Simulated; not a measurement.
# NaSi2BH2O7 (Searlesite): a single-point run

The task is a single point on NaSi2BH2O7 (Searlesite) that gives the gradients at the nuclei.

Program: an electronic-structure code. Level of theory: DFT, PBE, plane-wave PAW, default files, scalar-relativistic. These are calculated values, not measurements.

**1. The structure to begin with**

The structure is monoclinic, space group P2_1 (No. 4). The conventional cell has a = 4.905 Å, b = 7.066 Å, c = 7.981 Å, α = 90.00°, β = 93.95°, γ = 90.00°. Na (site symmetry 1) has 5 O at 2.34 to 2.62 Å as nearest neighbours. Si (site symmetry 1) is surrounded by 4 O at 1.62 to 1.64 Å. Si (site symmetry 1) has 4 O at 1.60 to 1.65 Å as nearest neighbours. B (site symmetry 1) has 4 O at 1.46 to 1.51 Å as nearest neighbours. Around H (site symmetry 1) lie 1 O at 0.97 Å. Around H (site symmetry 1) lie 1 O at 0.98 Å. O (site symmetry 1) is surrounded by 2 Si at 1.63 to 1.64 Å. Around O (site symmetry 1) lie 2 Si at 1.64 to 1.65 Å. Only part of the 13 independent sites is listed.

As a file:

```
CELL_PARAMETERS angstrom
4.90540 0.00000 0.00000
0.00000 7.06570 0.00000
-0.54981 0.00000 7.96244
ATOMIC_POSITIONS crystal
Na 0.02355 0.97983 0.56837
Na 0.97645 0.47983 0.43163
Si 0.78824 0.56985 0.86092
Si 0.21176 0.06985 0.13908
Si 0.68987 0.00039 0.91961
Si 0.31013 0.50039 0.08039
B 0.60058 0.27484 0.64872
B 0.39942 0.77484 0.35128
H 0.22735 0.31043 0.73804
H 0.77265 0.81043 0.26196
H 0.44017 0.64833 0.57854
H 0.55983 0.14833 0.42146
O 0.75479 0.79787 0.83136
O 0.24521 0.29787 0.16864
O 0.11125 0.52062 0.90677
O 0.88875 0.02062 0.09323
O 0.74851 0.16258 0.78689
O 0.25149 0.66258 0.21311
O 0.68418 0.47741 0.68211
O 0.31582 0.97741 0.31789
O 0.37730 0.00061 0.97851
O 0.62270 0.50061 0.02149
O 0.30418 0.25342 0.64069
O 0.69582 0.75342 0.35931
O 0.29888 0.71971 0.51219
O 0.70112 0.21971 0.48781
```

**2. The calculation**

File input.yaml:

```yaml
crystal:
  lattice:
    - [4.9054, 0.0, 0.0]
    - [0.0, 7.0657, 0.0]
    - [-0.5498059896, 0.0, 7.9624405388]
  atoms:
    - { symbol: Na, position: [0.0235459022, -0.0201741791, 0.5683668238] }
    - { symbol: Na, position: [0.9764540978, 0.4798258209, 0.4316331762] }
    - { symbol: Si, position: [0.7882395992, 0.5698541657, 0.860919773] }
    - { symbol: Si, position: [0.2117604008, 0.0698541657, 0.139080227] }
    - { symbol: Si, position: [0.6898699723, 0.0003898406, 0.9196071169] }
    - { symbol: Si, position: [0.3101300277, 0.5003898406, 0.0803928831] }
    - { symbol: B, position: [0.6005843812, 0.2748406934, 0.6487179475] }
    - { symbol: B, position: [0.3994156188, 0.7748406934, 0.3512820525] }
    - { symbol: H, position: [0.2273483241, 0.3104329261, 0.738043685] }
    - { symbol: H, position: [0.7726516759, 0.8104329261, 0.261956315] }
    - { symbol: H, position: [0.4401690668, 0.6483273851, 0.5785408561] }
    - { symbol: H, position: [0.5598309332, 0.1483273851, 0.4214591439] }
    - { symbol: O, position: [0.7547926141, 0.7978674643, 0.8313625107] }
    - { symbol: O, position: [0.2452073859, 0.2978674643, 0.1686374893] }
    - { symbol: O, position: [0.1112521498, 0.5206211113, 0.9067729425] }
    - { symbol: O, position: [0.8887478502, 0.0206211113, 0.0932270575] }
    - { symbol: O, position: [0.7485139627, 0.1625827652, 0.7868933305] }
    - { symbol: O, position: [0.2514860373, 0.6625827652, 0.2131066695] }
    - { symbol: O, position: [0.6841765308, 0.477407045, 0.6821119437] }
    - { symbol: O, position: [0.3158234692, 0.977407045, 0.3178880563] }
    - { symbol: O, position: [0.3772977921, 0.0006054905, 0.978505751] }
    - { symbol: O, position: [0.6227022079, 0.5006054905, 0.021494249] }
    - { symbol: O, position: [0.3041775385, 0.2534162441, 0.6406918702] }
    - { symbol: O, position: [0.6958224615, 0.7534162441, 0.3593081298] }
    - { symbol: O, position: [0.2988781065, 0.7197090477, 0.5121929834] }
    - { symbol: O, position: [0.7011218935, 0.2197090477, 0.4878070166] }
kpoints:
  mp_grid: { grid: [4, 3, 3] }
scf:
  occupations: { method: fixed }
  max_iter: 100
hamiltonian:
  xc: pbe
  pseudopotentials: { kind: paw }
output:
  forces: true
  stress: true
  populations: true
  efg:
    quadrupole_moments_barn: { Na: 0.104, B: 0.04059, H: 0.00285783, O: -0.02558 }
    contact_densities: true
```

On the command line:

```sh
dft run input.yaml --threads 1 --pin off --max-ram 3072MiB --backend cpu --events-out ev --progress --plain --runs-dir out
```

Q: Will this input give a usable result? If not, why, and what should change?

This run ends as converged. Convergence says nothing about whether the input makes sense.

Fixed occupations are right only where a gap separates filled from empty bands at every k-point. This system has one (5.01 eV on the mesh), so they are sound here.

The occupations need no remedy; a run with other occupations serves as a check.

Of two timed runs behind this (inputs of 26 atoms), the shorter took 19 s of wall time and the longer 25 s, on one thread of Intel Xeon 6975P-C (Granite Rapids). The hosts were shared with other jobs. The program was a development build.
